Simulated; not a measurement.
Single point with a composed functional ({exchange: r2scan, correlation: pbe}), no spin polarisation. Cutoff 500 eV, PAW datasets, 3×3×5 (shifted by 0.5, 0.5, 0 steps) k mesh, fermi-dirac filling (width 0.0258 eV).

Computed maps in the lattice plane spanned by a (left to right, 7.04 Å, 21 points from zero) and b (bottom to top, 7.18 Å, 22 points from zero), 55° apart, at height 0.501 along c. The fields are smooth PAW ones with compensation charges, not the true ones near nuclei.

Valence density. Digits on a logarithmic scale: 0 up to 0.03 e/Å³, each further digit a factor of 1.6, 9 from 1.3 e/Å³ up:
```
345542000011025899985
457875310233322589975
358999631346653346764
247999953367886423343
126999984468999752111
013799995358999974100
001369986347998996300
000135665335899998520
001223343213689998630
002344432000368998630
003567753100025676531
003689986410001344421
102589999630000023332
422489999962000013565
853369989984100013689
995347999986310013699
998524799986422112599
999732467876445432379
999741134555467864347
688742001233469998534
456542000001259999843
344431000000147999964
```

ELF. Ten even steps from '0' (0.00) to '9' (0.89):
```
012210000000005987882
037875100024200489982
038889710168871027872
028868960189999300331
006975881089999950000
002798895069845995000
000379996029920599300
000014776107981299700
000000012002899799830
001454100000389999840
003799961000027898620
004899999400000232000
001899789940000000000
400699307982000001466
860089601996000003799
896029974897000002798
589403999997000000588
669810489995014410178
889840027872038873027
688850000220059998302
024420000000059868820
000000000000038956860
```

Problem. The cell is Rb2ThF6. Which atoms lie within 0.2 Å of this plane, and where (fractions of a and b)?

Solution. F at (0.22, 0.78), F at (0.77, 0.01), F at (0.01, 0.21), Rb at (0.34, 0.33), Rb at (0.67, 0.67). The whole cell:
```xyz
9
Lattice="3.2063 6.2665 -0.1320 -3.3550 6.3524 -0.0153 -0.0653 -0.0475 3.7965" Properties=species:S:1:pos:R:3 pbc="T T T"
F    -1.9449    6.3375    1.8625
F     2.4179    4.8709    1.7867
F    -0.6973    1.3614    1.9008
Rb   -0.0603    4.2080    1.8970
Rb   -0.1569    8.4203    1.8553
F     0.7781    6.2568    3.6815
F     1.0966    2.2349   -0.0248
F    -2.1361    4.0890    0.0037
Th    3.1835    6.2612   -0.1287
```

Origin: a strained cell with displaced atoms, so it need not be a known compound.

Cost: the run behind this (9 atoms in its input) needed 1.9 min (wall time) on one thread (processor not recorded). The program was a development build.
